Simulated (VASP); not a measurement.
# RbBr2 (P4/mmm) in VASP: reference runs, part 2 of 2

VASP 6.6.1. Earlier steps stand in the parts before.

### Step 3. Single point, PBE (atoms moved at random, drawn with an rms of 0.05 Å)

The input, INCAR:

```
SYSTEM = RbBr2
PREC     = Accurate       ! precision mode
ENCUT    = 520            ! plane-wave cutoff, eV
EDIFF    = 1E-7           ! SCF threshold, eV
ISMEAR   = -1             ! smearing method
SIGMA    = 0.05           ! smearing width, eV
LREAL    = .False.        ! projectors in reciprocal space
LASPH    = .True.         ! aspherical terms in the spheres
NELM     = 60             ! most SCF steps
ALGO     = Normal         ! electronic algorithm
ISIF     = 2              ! what is computed and relaxed
LWAVE    = .False.        ! write WAVECAR
LCHARG   = .True.         ! write CHGCAR
GGA      = PE             ! functional
LELF     = .True.         ! ELF
LVHAR    = .True.       
NBANDS   = 18             ! bands
```

The input, KPOINTS:

```
Automatic mesh
0
Gamma
  6 6 5
  0 0 0
```

The input, POSCAR:

```
RbBr2
1.0
    4.8912800000      0.0000000000      0.0000000000
    0.0000000000      4.8912800000      0.0000000000
    0.0000000000      0.0000000000      5.0586600000
Rb Br
1 2
Direct
   -0.0061390000      0.0076930000      0.4990560000
   -0.0004110000      0.5186660000     -0.0029670000
    0.5115730000     -0.0047220000     -0.0007240000
```

Potentials or basis: VASP PAW PBE potentials, release 64 (Rb_sv, Br).

Launch:

```console
cat potpaw_PBE.64/Rb_sv/POTCAR potpaw_PBE.64/Br/POTCAR > POTCAR
mpirun -np 1 vasp_std > vasp.out
```

Run time: 2.7 min. Hardware: 1 thread of AMD EPYC 7R43 (Zen 3), shared host; peak memory 0.3 GiB.

Results (log left out):

| Quantity | Value |
| --- | --- |
| Free energy | -7.1565 eV |
| Pressure | 0.1 GPa |
| Largest force | 0.167 eV/Å |
| Band gap on the k mesh | none (metal or under the smearing width) |

Forces in eV/Å, atoms in the order of the input:
```
Rb   0.077  0.052 -0.008
Br   0.054 -0.155  0.014
Br  -0.131  0.103 -0.006
```

Stress tensor (GPa, compression positive):
```
0.16 0.11 0.00
0.11 0.10 0.00
0.00 0.00 0.07
```

Levels at points of the mesh, in eV from the Fermi level:
| k point | band 10 | band 11 | band 12 | band 13 | band 14 | band 15 |
| --- | --- | --- | --- | --- | --- | --- |
| (0.00, 0.00, 0.00) | -0.85 | 0.00 | 0.03 | 3.78 | 5.50 | 6.33 |
| (0.50, 0.00, 0.00) | -1.27 | -1.23 | -1.08 | 5.30 | 6.05 | 7.54 |
| (0.00, 0.50, 0.00) | -1.37 | -1.21 | -1.06 | 5.30 | 6.05 | 7.56 |
| (0.50, 0.50, 0.00) | -1.42 | 0.24 | 0.43 | 6.47 | 7.16 | 7.17 |

Caveat: an odd number of electrons without spin polarisation forces a metal; a magnetic or distorted state may lie lower.

### Step 4. Equation of state, PBE, 37.92 Å³/atom (volume scaled by 0.94)

The input, INCAR:

```
  PREC = Accurate
  ENCUT = 520
  EDIFF = 1E-7
  ISMEAR = -1
  SIGMA = 0.05
  LREAL = F
  LASPH = T
  NELM = 100
  ALGO = Normal
  ISIF = 2
  LWAVE = F
  LCHARG = F
  GGA = PE
  NBANDS = 18
```

The input, KPOINTS:

```
Automatic mesh
0
Gamma
  6 6 5
```

The input, POSCAR:

```
RbBr2
1.0
    4.7914299418      0.0000000000      0.0000000000
    0.0000000000      4.7914299418      0.0000000000
    0.0000000000      0.0000000000      4.9553930647
Rb Br
1 2
Direct
    0.0000000000      0.0000000000      0.5000000000
    0.0000000000      0.5000000000      0.0000000000
    0.5000000000      0.0000000000      0.0000000000
```

Launch:

```console
cat potpaw_PBE.64/Rb_sv/POTCAR potpaw_PBE.64/Br/POTCAR > POTCAR
mpirun -np 1 vasp_std > vasp.out
```

Wall time 67 s (1 thread of AMD EPYC 7R43 (Zen 3), shared host); peak memory 0.21 GiB.

The run converged. Its results:

```yaml
Free_energy: -7.1473 eV
Pressure: 1.0 GPa
Band_gap_on_the_k_mesh: none (metal or under the smearing width)
```

Caveat: an odd number of electrons without spin polarisation forces a metal; a magnetic or distorted state may lie lower.

### Step 5. Equation of state, PBE, 38.73 Å³/atom (volume scaled by 0.96)

The input, INCAR:

```
SYSTEM = RbBr2
PREC = Accurate
ENCUT = 520
EDIFF = 1E-7
ISMEAR = -1
SIGMA = 0.05
LREAL = .FALSE.
LASPH = .TRUE.
NELM = 80
ALGO = Normal
ISIF = 2
LWAVE = .FALSE.
LCHARG = .FALSE.
GGA = PE
NBANDS = 18
```

The input, KPOINTS:

```
Automatic mesh
0
G
  6 6 5
  0 0 0
```

The input, POSCAR:

```
RbBr2
1.0
    4.8251735180      0.0000000000      0.0000000000
    0.0000000000      4.8251735180      0.0000000000
    0.0000000000      0.0000000000      4.9902913488
Rb Br
1 2
Direct
    0.0000000000      0.0000000000      0.5000000000
    0.0000000000      0.5000000000      0.0000000000
    0.5000000000      0.0000000000      0.0000000000
```

Launch:

```console
cat potpaw_PBE.64/Rb_sv/POTCAR potpaw_PBE.64/Br/POTCAR > POTCAR
mpirun -np 1 vasp_std > vasp.out
```

It took 69 s on 1 thread of AMD EPYC 7R43 (Zen 3), shared host; peak memory 0.21 GiB.

Results (log left out):

* Free energy: -7.1593 eV
* Pressure: 0.6 GPa
* Band gap on the k mesh: none (metal or under the smearing width)

Caveat: an odd number of electrons without spin polarisation forces a metal; a magnetic or distorted state may lie lower.

### Step 6. Equation of state, PBE, 39.54 Å³/atom (volume scaled by 0.98)

INCAR is that of step 5.

The input, KPOINTS:

```
regular mesh
0
G
  6 6 5
  0 0 0
```

The input, POSCAR:

```
RbBr2
1.0
    4.8584516283      0.0000000000      0.0000000000
    0.0000000000      4.8584516283      0.0000000000
    0.0000000000      0.0000000000      5.0247082388
Rb Br
1 2
Direct
    0.0000000000      0.0000000000      0.5000000000
    0.0000000000      0.5000000000      0.0000000000
    0.5000000000      0.0000000000      0.0000000000
```

Potentials or basis: VASP PAW PBE potentials, release 64 (Rb_sv, Br).

Launch:

```console
cat potpaw_PBE.64/Rb_sv/POTCAR potpaw_PBE.64/Br/POTCAR > POTCAR
mpirun -np 1 vasp_std > vasp.out
```

It took 77 s on 1 thread of AMD EPYC 7R43 (Zen 3), shared host; peak memory 0.2 GiB.

The run converged. Its results:

* Free energy: -7.1663 eV
* Pressure: 0.3 GPa
* Band gap on the k mesh: none (metal or under the smearing width)

Caveat: an odd number of electrons without spin polarisation forces a metal; a magnetic or distorted state may lie lower.

### Step 7. Equation of state, PBE, 41.15 Å³/atom (volume scaled by 1.02)

The input, INCAR:

```
SYSTEM = RbBr2
PREC = Accurate
ENCUT = 520
EDIFF = 1E-7
ISMEAR = -1
SIGMA = 0.05
LREAL = .False.
LASPH = .True.
NELM = 60
ALGO = Normal
ISIF = 2
LWAVE = .False.
LCHARG = .False.
GGA = PE
NBANDS = 18
```

The input, KPOINTS:

```
regular mesh
0
Gamma
  6 6 5
  0 0 0
```

The input, POSCAR:

```
RbBr2
1.0
    4.9236735268      0.0000000000      0.0000000000
    0.0000000000      4.9236735268      0.0000000000
    0.0000000000      0.0000000000      5.0921620359
Rb Br
1 2
Direct
    0.0000000000      0.0000000000      0.5000000000
    0.0000000000      0.5000000000      0.0000000000
    0.5000000000      0.0000000000      0.0000000000
```

Launch:

```console
cat potpaw_PBE.64/Rb_sv/POTCAR potpaw_PBE.64/Br/POTCAR > POTCAR
mpirun -np 1 vasp_std > vasp.out
```

It took 80 s on 1 thread of AMD EPYC 7R43 (Zen 3), shared host; peak memory 0.22 GiB.

It converged, with:

- Free energy: -7.1677 eV
- Pressure: -0.2 GPa
- Band gap on the k mesh: none (metal or under the smearing width)

Caveat: an odd number of electrons without spin polarisation forces a metal; a magnetic or distorted state may lie lower.

### Step 8. Equation of state, PBE, 41.96 Å³/atom (volume scaled by 1.04)

INCAR is that of step 7.

The input, KPOINTS:

```
Automatic mesh
0
Gamma
  6 6 5
  0 0 0
```

The input, POSCAR:

```
RbBr2
1.0
    4.9556463287      0.0000000000      0.0000000000
    0.0000000000      4.9556463287      0.0000000000
    0.0000000000      0.0000000000      5.1252289497
Rb Br
1 2
Direct
    0.0000000000      0.0000000000      0.5000000000
    0.0000000000      0.5000000000      0.0000000000
    0.5000000000      0.0000000000      0.0000000000
```

Launch:

```console
cat potpaw_PBE.64/Rb_sv/POTCAR potpaw_PBE.64/Br/POTCAR > POTCAR
mpirun -np 1 vasp_std > vasp.out
```

Wall time 86 s (1 thread of AMD EPYC 7R43 (Zen 3), shared host); peak memory 0.22 GiB.

Results (log left out):

| Item | Value |
| --- | --- |
| Free energy | -7.1631 eV |
| Pressure | -0.4 GPa |
| Band gap on the k mesh | none (metal or under the smearing width) |

Caveat: an odd number of electrons without spin polarisation forces a metal; a magnetic or distorted state may lie lower.

### Step 9. Equation of state, PBE, 42.76 Å³/atom (volume scaled by 1.06)

The input, INCAR:

```
SYSTEM = RbBr2
ALGO = Normal
EDIFF = 1E-7
ENCUT = 520
GGA = PE
ISIF = 2
ISMEAR = -1
LASPH = .True.
LCHARG = .False.
LREAL = .False.
LWAVE = .False.
NBANDS = 18
NELM = 100
PREC = Accurate
SIGMA = 0.05
```

The input, KPOINTS:

```
k-points
0
Gamma
  6 6 5
  0 0 0
```

The input, POSCAR:

```
RbBr2
1.0
    4.9872118061      0.0000000000      0.0000000000
    0.0000000000      4.9872118061      0.0000000000
    0.0000000000      0.0000000000      5.1578746003
Rb Br
1 2
Direct
    0.0000000000      0.0000000000      0.5000000000
    0.0000000000      0.5000000000      0.0000000000
    0.5000000000      0.0000000000      0.0000000000
```

Potentials or basis: VASP PAW PBE potentials, release 64 (Rb_sv, Br).

Launch:

```console
cat potpaw_PBE.64/Rb_sv/POTCAR potpaw_PBE.64/Br/POTCAR > POTCAR
mpirun -np 1 vasp_std > vasp.out
```

Wall time 71 s (1 thread of AMD EPYC 7R43 (Zen 3), shared host); peak memory 0.23 GiB.

It converged, with:

```yaml
Free_energy: -7.1555 eV
Pressure: -0.6 GPa
Band_gap_on_the_k_mesh: none (metal or under the smearing width)
```

Caveat: an odd number of electrons without spin polarisation forces a metal; a magnetic or distorted state may lie lower.

### Step 10. Equation of state, PBE

No new run: the results of the series are fitted here.

Results:

* Equilibrium volume: 40.47 Å³/atom
* Bulk modulus at fixed shape and positions: 12.5 GPa
* Pressure derivative of the bulk modulus: 5.3

Energy against volume, from the lowest point:
```
volume (Å³/atom)  energy (meV/atom)
          37.922               7.21
          38.728               3.22
          39.535               0.88
          40.342               0.00
          41.149               0.41
          41.956               1.96
          42.763               4.50
```

Caveat: the cell was scaled at fixed shape and fractional positions, which overstates the stiffness of a crystal with free parameters, most of all of layers and chains.

### Step 11. The runs side by side

```csv
task,cell,gap on the mesh (eV),pressure (GPa)
single point,as given,none,0.0
single point,"atoms moved at random, drawn with an rms of 0.05 Å",none,0.1
equation of state,as given,-,-
```

Alike in all rows: level PBE; potentials or basis VASP PAW PBE potentials, release 64 (Rb_sv, Br); no spin polarisation; k mesh 6 × 6 × 5; cutoff (eV) 520; smearing fermi-dirac 0.05 eV.

Caveats: an odd number of electrons without spin polarisation forces a metal (some runs); a magnetic or distorted state may lie lower (some runs); the cell was scaled at fixed shape and fractional positions, which overstates the stiffness of a crystal with free parameters, most of all of layers and chains (some runs).

Absolute energies hang on the potentials; compare differences alone.
